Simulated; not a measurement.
All numbers below come from DFT PBE, scalar-relativistic, plane waves, PAW. All cells share a 420 eV cutoff and Γ-centred k meshes spaced at most about 0.3 Å⁻¹ (2π included). No spin polarisation.

These are static total energies at zero pressure.

Two forms of Lu₂NF₃ were relaxed alike.

1.

Space group P-4m2 (No. 115). a = 3.825 Å, b = 3.825 Å, c = 5.495 Å, α = 90.00°, β = 90.00°, γ = 90.00°
| atom | site | symmetry | x | y | z |
| --- | --- | --- | --- | --- | --- |
| Lu | 2g | 2mm. | 0.5000 | 0.0000 | 0.2156 |
| N | 1a | -4m2 | 0.0000 | 0.0000 | 0.0000 |
| F | 1b | -4m2 | 0.5000 | 0.5000 | 0.0000 |
| F | 1c | -4m2 | 0.5000 | 0.5000 | 0.5000 |
| F | 1d | -4m2 | 0.0000 | 0.0000 | 0.5000 |

2.

Space group P-3m1 (No. 164). a = 3.638 Å, b = 3.638 Å, c = 6.452 Å, α = 90.00°, β = 90.00°, γ = 120.00°
```tsv
atom	site	symmetry	x	y	z
Lu	2d	3m.	0.3333	0.6667	0.2134
N	1a	-3m.	0.0000	0.0000	0.0000
F	2d	3m.	0.3333	0.6667	0.6928
F	1b	-3m.	0.0000	0.0000	0.5000
```

Problem. Which would you expect to be lower, and how large is the difference?

Solution. Cell 1 is lower, by 163 meV/atom. Cell 1 has space group P-4m2 (No. 115), 13.4 Å³/atom and a gap of 2.08 eV on its mesh; cell 2 has space group P-3m1 (No. 164), 12.3 Å³/atom and a gap of 3.14 eV. Counting F or N atoms around Lu (for each partner element, those within 1.25 times its shortest distance or 1.15 times the sum of covalent radii, where it is the nearest in units of that sum or under 1.3; a plus sign parts groups by distance over the sum of covalent radii), cell 1 has Lu 8 and cell 2 has Lu 6+3. The lower one is the more open, so pressure narrows the difference. In cell 1, Lu has 2 F at 2.25 Å, 2 N at 2.25 Å and 4 F at 2.47 Å; N has 4 Lu at 2.25 Å and 6 F at 2.70–2.75 Å; F on its first site has 4 Lu at 2.25 Å, 4 N at 2.70 Å and 2 F at 2.75 Å; 2 more sites not described. In cell 2, Lu has 3 F at 2.19 Å, 3 N at 2.51 Å and 3 F at 2.80 Å; around N lie 6 Lu at 2.51 Å and 6 F at 2.89 Å; F on a site of symmetry 3m is surrounded by 3 Lu at 2.19 Å, 3 F at 2.44 Å and 3 N at 2.89 Å; 1 more site not described. Both come from invented guesses. The lowest form computed isn't among them: it has space group P2_1 (No. 4), 14.3 Å³/atom and lies 62 meV/atom below the best shown.

Kohn–Sham gaps at this level usually fall short of measured ones. Cells relaxed within their symmetry can be saddle points. Some candidate types were left out of the draw beforehand, so a known form may be missing.
